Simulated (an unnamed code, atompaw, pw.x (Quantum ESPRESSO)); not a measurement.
# What a changed setting does to a pw.x run (fcc Pt)

Potential: PAW, atompaw 4.2.0.5, LDA (PW92); core [Kr] 4d10 4f14, reference 5s2 5p6 5d9 6s1 6p0; waves: 5s (bound): rc 1.80 bohr; 6s (bound): rc 2.30 bohr; 5p (bound): rc 1.95 bohr; 6p (bound, empty): rc 2.00 bohr; 5d (bound): rc 2.30 bohr; 5d channel at -0.1 Ry: rc 2.30 bohr; local part: bessel scheme, radius 1.75 bohr; core correction: smooth core density matched at 2.25 bohr; augmentation: sinc compensation charge, radius 2.30 bohr; PAW radius 2.30 bohr; waves and projectors: custom polynom gramschmidtortho.

The reference run (k-mesh 14³, cutoffs 60/600 Ry, Fermi–Dirac 0.01 Ry, mixing_beta 0.4, conv_thr 1e-9, no spin) gives 1.51 GPa at 14.763 Å³/atom, where all-electron LAPW gives 0.47 GPa. This run, with its own iteration cap, changes electron_maxstep to 4, a wrong or extreme entry chosen on purpose.

```
&control
  calculation='scf', prefix='x', pseudo_dir='./', outdir='./tmp', tstress=.true., disk_io='none'
/
&system
  ibrav=0, nat=1, ntyp=1, ecutwfc=60, ecutrho=600, nbnd=17,
  occupations='smearing', smearing='fd', degauss=0.01
/
&electrons
  conv_thr=1e-09, mixing_beta=0.4, electron_maxstep=4
/
ATOMIC_SPECIES
Pt 1.0 Pt.UPF
CELL_PARAMETERS angstrom
  0.00000000 1.94706989 1.94706989
  1.94706989 0.00000000 1.94706989
  1.94706989 1.94706989 0.00000000
ATOMIC_POSITIONS crystal
Pt 0.0000 0.0000 0.0000
K_POINTS automatic
14 14 14 0 0 0
```

```bash
pw.x < Pt.scf.in > Pt.scf.out
```

Task: How does the run end?

Result: It does not reach self-consistency within its iteration cap.

```
Message from routine setup:
     using ibrav=0 with symmetry is DISCOURAGED, use correct ibrav instead
     lattice parameter (alat)  =       5.2035  a.u.
     unit-cell volume          =      99.6257 (a.u.)^3
     number of electrons       =        18.00
     number of Kohn-Sham states=           17
     kinetic-energy cutoff     =      60.0000  Ry
     charge density cutoff     =     600.0000  Ry
     scf convergence threshold =      1.0E-09
     Exchange-correlation= SLA PW NOGX NOGC
     number of k points=   104  Fermi-Dirac smearing, width (Ry)=  0.0100
     iteration #  1     ecut=    60.00 Ry     beta= 0.40
     total energy              =    -896.37461328 Ry
     estimated scf accuracy    <       0.06642837 Ry
     iteration #  2     ecut=    60.00 Ry     beta= 0.40
     total energy              =    -896.37947047 Ry
     estimated scf accuracy    <       0.00316493 Ry
     iteration #  3     ecut=    60.00 Ry     beta= 0.40
     total energy              =    -896.37908874 Ry
     estimated scf accuracy    <       0.00026773 Ry
     iteration #  4     ecut=    60.00 Ry     beta= 0.40
     total energy              =    -896.37916199 Ry
     estimated scf accuracy    <       0.00000711 Ry
     convergence NOT achieved after   4 iterations: stopping
     Message from routine punch:
     Nothing written, as per user request (disk_io='none')
```

The run took about 5.4 s on one core of a shared host (AMD EPYC 9R45 96-Core Processor, 96 threads, 376 GiB, load 49).

Quantum ESPRESSO was version 7.5.
